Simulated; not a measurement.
## RbBiF₆, a slab in vacuum

```
CELL_PARAMETERS angstrom
5.10727 0.00000 0.00000
-0.43637 -5.24700 0.00000
0.00000 0.00000 17.40672
ATOMIC_POSITIONS crystal
Bi 0.00768 0.00248 0.04249
Rb 0.40984 0.41283 0.19878
F 0.58173 0.94484 0.27034
F 0.03897 0.69008 0.24664
F 0.73946 0.66610 0.08061
F 0.22458 0.84457 0.10732
F 0.84412 0.14930 0.12762
F 0.20995 0.28554 0.00812
```

Method: r2SCAN, no spin polarisation; PAW, plane waves to 500 eV, 4×4×1 (shifted by 0.5, 0.5, 0 steps) mesh, fermi-dirac occupations (width 0.0806 eV), atoms fixed.

Q: What is the formation energy?

A: -1.42 eV an atom against the elements' usual phases (free molecules for gases, crystals otherwise, with no correction for O₂ or N₂), so it is bound against them; other compounds may still compete. Relaxing would lower it.

Q: Which atom feels the largest force, and which way?

A: The largest is on Bi1: 9.05 eV/Å, components (-6.71, 5.48, -2.61). It makes 112° with the line to a nearest neighbour, F6 at 1.83 Å.

Q: Which element gives electrons and which takes them?

A: Bader charges in e: Rb +0.95, Bi +2.35, F -0.67 to -0.33. In the mean Bi gives up most and F takes most.

Q: Metal or insulator?

A: It is a metal, with about 15 states/eV a cell as the mean within 0.25 eV of the Fermi level, mostly F p (91 %).

Origin: a slab in vacuum, so it need not be a known compound. Caveats: the exchange-correlation potential is rough where the density is thin; many states at the Fermi level without spin polarisation, so a magnetic state may lie lower; the k mesh is coarse if the cell is a metal; atoms or cell far from equilibrium; stress is the mean over slab and vacuum.

The run behind this (8 atoms in its input) took 2.3 min on 2 threads (processor not recorded). The program was a development build.
